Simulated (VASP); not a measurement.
# VASP 6.6.1 run: SrTe

INCAR

```
IBRION = -1
LWAVE = .FALSE.
LREAL = .FALSE.
ENCUT = 520
METAGGA = MS2
ALGO = Normal
NELM = 120
PREC = Accurate
LCHARG = .FALSE.
ISMEAR = 0
EDIFF = 1E-7
LASPH = .TRUE.
SIGMA = 0.01
ISIF = 2
NBANDS = 15
NSW = 0
```

KPOINTS

```
KPOINTS created by Atomic Simulation Environment
0
Gamma
6 6 6
0 0 0
```

POSCAR

```
Sr Te
 1.0000000000000000
    -0.0000000000000000    3.3527582035667987    3.3527582035667987
     3.3527582035667987   -0.0000000000000000    3.3527582035667987
     3.3527582035667987    3.3527582035667987    0.0000000000000000
 Sr  Te
   1   1
Cartesian
 -0.0000000000000000 -0.0000000000000000 -0.0000000000000000
  3.3527582035667987  3.3527582035667987  3.3527582035667987
```

The recommended PBE PAW datasets give the neutral cell 16 valence electrons.

Command

```
mpirun -np 1 vasp_std
```

OSZICAR

```
N       E                     dE             d eps       ncg     rms          rms(c)
DAV:   1     0.476387342199E+02    0.47639E+02   -0.62776E+03   480   0.848E+02
DAV:   2    -0.180080643927E+02   -0.65647E+02   -0.61469E+02   641   0.170E+02
DAV:   3    -0.238536666690E+02   -0.58456E+01   -0.47984E+01   808   0.351E+01
DAV:   4    -0.240315552233E+02   -0.17789E+00   -0.16605E+00   539   0.508E+00
DAV:   5    -0.240383682164E+02   -0.68130E-02   -0.68115E-02   760   0.930E-01    0.454E+01
DAV:   6    -0.476516435340E+01    0.19273E+02   -0.22319E+02   550   0.588E+01    0.251E+01
DAV:   7    -0.884354112537E+01   -0.40784E+01   -0.10809E+01   585   0.197E+01    0.268E+01
DAV:   8    -0.976349731622E+01   -0.91996E+00   -0.16096E-01   557   0.363E+00    0.323E+01
DAV:   9    -0.464801673761E+01    0.51155E+01   -0.64701E+00   627   0.218E+01    0.151E+01
DAV:  10    -0.483175626132E+01   -0.18374E+00   -0.46888E-01   578   0.536E+00    0.135E+01
...
DAV:  18    -0.473154468378E+01   -0.75976E-05   -0.54333E-04   557   0.194E-01    0.668E-01
DAV:  19    -0.473149598413E+01    0.48700E-04   -0.31298E-04   627   0.141E-01    0.259E-01
DAV:  20    -0.473171622920E+01   -0.22025E-03   -0.12851E-04   666   0.946E-02    0.922E-02
DAV:  21    -0.473176259938E+01   -0.46370E-04   -0.27936E-05   629   0.458E-02    0.402E-02
DAV:  22    -0.473176459825E+01   -0.19989E-05   -0.69539E-07   613   0.822E-03    0.228E-02
DAV:  23    -0.473176604977E+01   -0.14515E-05   -0.13861E-06   643   0.108E-02    0.520E-03
DAV:  24    -0.473176588947E+01    0.16029E-06   -0.12581E-07   399   0.313E-03    0.328E-03
DAV:  25    -0.473176577264E+01    0.11683E-06   -0.94732E-09   261   0.941E-04    0.194E-03
DAV:  26    -0.473176576010E+01    0.12546E-07   -0.60281E-09   240   0.769E-04
   1 F= -.47317658E+01 E0= -.47317658E+01  d E =-.362305E-62
```

Standard output (part)

```
POSCAR found type information on POSCAR SrTe
 POSCAR found :  2 types and       2 ions
 LDA part: xc-table for (None), standard interpolation
 POSCAR, INCAR and KPOINTS ok, starting setup
 WAVECAR not read
 entering main loop
```

From OUTCAR

```
k-points           NKPTS =     16   k-points in BZ     NKDIM =     16   number of bands    NBANDS=     15

   NELECT =      16.0000    total number of electrons

   dimension x,y,z NGX =    36 NGY =   36 NGZ =   36
   dimension x,y,z NGXF=    72 NGYF=   72 NGZF=   72

  energy-cutoff  :      520.00
  volume of cell :       75.38
      direct lattice vectors                 reciprocal lattice vectors
     0.000000000  3.352758204  3.352758204    -0.149130945  0.149130945  0.149130945
     3.352758204  0.000000000  3.352758204     0.149130945 -0.149130945  0.149130945
     3.352758204  3.352758204  0.000000000     0.149130945  0.149130945 -0.149130945

 k-points in reciprocal lattice and weights: KPOINTS created by Atomic Simulation Env
   0.00000000  0.00000000  0.00000000       0.005
   0.16666667  0.00000000  0.00000000       0.037
   0.33333333  0.00000000  0.00000000       0.037
   0.50000000  0.00000000  0.00000000       0.019
   0.16666667  0.16666667  0.00000000       0.028
   0.33333333  0.16666667  0.00000000       0.111
   0.50000000  0.16666667  0.00000000       0.111
  -0.33333333  0.16666667  0.00000000       0.111
   ...

 E-fermi :   2.6179

 k-point     1 :       0.0000    0.0000    0.0000
  band No.  band energies     occupation
      1     -33.2226      2.00000
      2     -14.6672      2.00000
      3     -14.6672      2.00000
      4     -14.6672      2.00000
      5      -7.4390      2.00000
      6       2.5020      2.00000
      7       2.5020      2.00000
      8       2.5020      2.00000
      9       5.9848      0.00000
     10       6.1943      0.00000
     11       6.1943      0.00000
     12       6.1943      0.00000
     13       6.9194      0.00000
     14       6.9194      0.00000
     15      10.2990      0.00000

 k-point     2 :       0.1667    0.0000    0.0000
  band No.  band energies     occupation
      1     -33.2217      2.00000
      2     -14.6954      2.00000
      3     -14.6683      2.00000
      4     -14.6683      2.00000
      5      -7.2944      2.00000
      6       1.5516      2.00000
      7       2.1712      2.00000
      8       2.1712      2.00000
      9       6.1017      0.00000
     10       6.5538      0.00000
     11       6.5538      0.00000
     12       7.2200      0.00000
     13       7.5984      0.00000
     14       7.5984      0.00000
     15      11.1703      0.00000

 k-point     3 :       0.3333    0.0000    0.0000
  band No.  band energies     occupation
      1     -33.2198      2.00000
      2     -14.7504      2.00000
      3     -14.6706      2.00000
      4     -14.6706      2.00000
      5      -6.9813      2.00000
      6       0.2884      2.00000
      7       1.6697      2.00000
      8       1.6697      2.00000
      9       6.3097      0.00000
     10       7.4452      0.00000
     11       7.4452      0.00000
     12       8.5778      0.00000
     13       9.0954      0.00000
     14       9.0954      0.00000
     15      11.1095      0.00000

 ...

  Total       -0.0578378     -0.0578378     -0.0578378      0.0000000      0.0000000      0.0000000
  in kB       -1.2293790     -1.2293790     -1.2293790      0.0000000      0.0000000      0.0000000
  external PRESSURE =      -1.2293790 kB  Pullay stress =       0.0000000 kB

 POSITION                                       TOTAL-FORCE (eV/Angst)
 -----------------------------------------------------------------------------------
      0.00000      0.00000      0.00000         0.000000      0.000000      0.000000
      3.35276      3.35276      3.35276         0.000000      0.000000      0.000000
 -----------------------------------------------------------------------------------
    total drift:                               -0.000000      0.000000      0.000000

  FREE ENERGIE OF THE ION-ELECTRON SYSTEM (eV)
  ---------------------------------------------------
  free  energy   TOTEN  =        -4.7317657601 eV

  energy  without entropy=       -4.7317657601  energy(sigma->0) =       -4.73176576
```

It converged. Results: gap between bands v and c on the k mesh 2.06 eV; least direct gap on the k mesh 2.81 eV; pressure -0.1 GPa. Band v is the last that the valence electrons fill when counted band by band, and c is the next.

On sound settings r²SCAN gives a gap of 2.14 eV on its mesh and a pressure of 0.1 GPa for the intended cell.

The run took about 1.8 min on one core of a shared host (Intel Xeon Platinum 8488C) and held 0.23 GiB at most.
